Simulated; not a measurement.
TeO2 (fluorite structure)

Method: PBE, scalar-relativistic; no spin polarisation; PAW, 420 eV, Γ-centred 10×10×10 mesh, 0.05 eV Gaussian smearing; PAW files: the program's generated set soft_2.

```yaml
crystal:
  lattice:
    - [0.00000, 2.69290, 2.69290]
    - [2.69290, 0.00000, 2.69290]
    - [2.69290, 2.69290, 0.00000]
  atoms:
    - { symbol: Te, position: [0.00000, 0.00000, 0.00000] }
    - { symbol: O, position: [0.25000, 0.25000, 0.25000] }
    - { symbol: O, position: [0.75000, 0.75000, 0.75000] }
```

This is a trial structure; measured cells of the compound in the Crystallography Open Database are in space groups Pbca, P41212.

The geometry was relaxed with PBE and stays fixed; the gap of the first row includes a band path, the others are on their meshes. A negative pressure means that the level wants a smaller cell.

```json
{"level": "PBE", "k-mesh": "10×10×10", "gap (eV)": "0.82", "P (GPa)": "0.0", "rough cost (core-min)": "–"}
{"level": "r²SCAN", "k-mesh": "10×10×10, 500 eV", "gap (eV)": "1.00", "P (GPa)": "-4.8", "rough cost (core-min)": "0.11"}
{"level": "PBEsol", "k-mesh": "10×10×10", "gap (eV)": "0.73", "P (GPa)": "-5.7", "rough cost (core-min)": "0.05"}
{"level": "HSE06", "k-mesh": "6×6×6", "gap (eV)": "1.64", "P (GPa)": "-8.9", "rough cost (core-min)": "0.5"}
{"level": "LDA", "k-mesh": "10×10×10", "gap (eV)": "0.75", "P (GPa)": "-9.7", "rough cost (core-min)": "0.04"}
```

(1) What do the gap and the pressure become under PBE with spin–orbit coupling (10×10×10)?

Answer:

(1) Gap 0.77 eV, pressure 0.3 GPa; cost roughly 18 core-seconds.

**Reading the ladder.**

To first order a pressure P at this geometry moves the equilibrium volume by ΔV/V ≈ P/B0, with B0 = 161 GPa from PBE's equation of state: r²SCAN −4.80/161.0 = −3.0 %, about 12.6 Å³/atom; PBEsol −5.70/161.0 = −3.5 %, about 12.6 Å³/atom; LDA −9.74/161.0 = −6.1 %, about 12.2 Å³/atom; HSE06 −8.86/161.0 = −5.5 %, about 12.3 Å³/atom (from 13.02). These are estimates, not relaxations, and those over 6 % overshoot where the cell shrinks, since it stiffens.

The pressures rise from LDA over PBEsol to PBE. The gradient terms favour an uneven density and so weaken the binding; PBEsol's are smaller than PBE's, and LDA has none.

HSE06 widens the gap from 0.82 to 1.64 eV (meshes differ): its quarter of short-range exact exchange removes part of the self-interaction that holds occupied states too high in PBE.

Semilocal functionals underestimate band gaps, commonly by a third or more.

The hybrid's mesh is coarser. The hybrid's pressure is less tightly converged. Pressures are a third of the stress tensor's trace; costs are rough, on shared cores (Arm Neoverse V1).
